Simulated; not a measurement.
**ZrSc₃: rattling a relaxed structure**

Level of theory: DFT PBE, scalar-relativistic, plane waves, PAW. Plane waves to 420 eV, a k mesh through Γ of 10×10×10 on the computed 4-atom cell and Gaussian smearing (0.10 eV); no spin polarisation.

The cell below (4 atoms, Pm-3m (No. 221)) is relaxed within its symmetry. It is a trial structure, and others of ZrSc₃ can lie lower.

```xyz
4
Lattice="4.5709 0.0000 0.0000 0.0000 4.5709 0.0000 0.0000 0.0000 4.5709" Properties=species:S:1:pos:R:3 pbc="T T T"
Zr    0.0000    0.0000    0.0000
Sc    0.0000    2.2855    2.2855
Sc    2.2855    0.0000    2.2855
Sc    2.2855    2.2855    0.0000
```

For the test a repeat of it with 8 atoms was strained at random by about 1.5 %, the atoms were moved at random (σ = 0.10 Å), and all was relaxed without symmetry on a coarse k mesh with 0.1 eV smearing.

The k mesh leaves about 4 meV/atom of noise in metals.

(1) Does it come back?

Results:

(1) It returns to Pm-3m (No. 221), within 1 meV/atom of the start's energy. No instability shows in this cell, though one random start can't exclude a very soft mode.

Cost: 3 runs of about 7.5 core-minutes in all, on Arm Neoverse V1 (shared hosts).